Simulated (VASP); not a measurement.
Wanted: the native input for a VASP 6.6.1 run.

```
Task                   : relaxation of cell and atoms
Functional             : PBE
Potentials or basis    : VASP PAW PBE potentials, release 64 (Zr_sv, H)
Cutoff                 : 520 eV
k mesh                 : 11 × 11 × 7
Occupations            : gaussian, width 0.1 eV
Spin                   : no spin polarisation
Further INCAR settings : ALGO = Normal; EDIFF = 1e-06; IBRION = 2; EDIFFG = -0.01; NSW = 90; ISIF = 3
```

The structure of ZrH lies in POSCAR:

```
ZrH
1.0
    3.2540000000      0.0000000000      0.0000000000
    0.0000000000      3.2540000000      0.0000000000
    0.0000000000      0.0000000000      4.9790000000
Zr H
2 2
Direct
    0.5000000000      0.0000000000      0.7286603700
    0.0000000000      0.5000000000      0.2713396300
    0.5000000000      0.5000000000      0.0000000000
    0.0000000000      0.0000000000      0.0000000000
```

The cell was built by a generator and needn't be a form met in nature.

The input as run:

INCAR

```
SYSTEM = ZrH
PREC = Accurate
ENCUT = 520
EDIFF = 1E-6
ISMEAR = 0
SIGMA = 0.1
LREAL = .False.
LASPH = .True.
NELM = 120
ALGO = Normal
ISIF = 3
LWAVE = .False.
LCHARG = .False.
GGA = PE
IBRION = 2
NSW = 90
EDIFFG = -0.01
```

KPOINTS

```
regular mesh
0
Gamma
  11 11 7
  0 0 0
```

Potentials or basis: VASP PAW PBE potentials, release 64 (Zr_sv, H).

Command:

```sh
$ cat potpaw_PBE.64/Zr_sv/POTCAR potpaw_PBE.64/H/POTCAR > POTCAR
$ mpirun -np 1 vasp_std > vasp.out
```

Results of the run:

The relaxed volume is 13.22 Å³/atom. The relaxed cell is a = 3.257 Å, b = 3.257 Å, c = 4.986 Å, α = 90.00°, β = 90.00°, γ = 90.00°. The space group after relaxing (to 0.05 Å) is P4/nmm (No. 129) and the energy gained by relaxing is 0.1 meV/atom. The ionic steps are 4 and the pressure after relaxing is 0.0 GPa. The largest force after relaxing is 0.004 eV/Å and the band gap on the k mesh is none (metal or under the smearing width).

Wall time 56 s on 1 thread of Intel(R) Xeon(R) 6975P-C (Granite Rapids), on a shared host, peak memory 0.2 GiB.
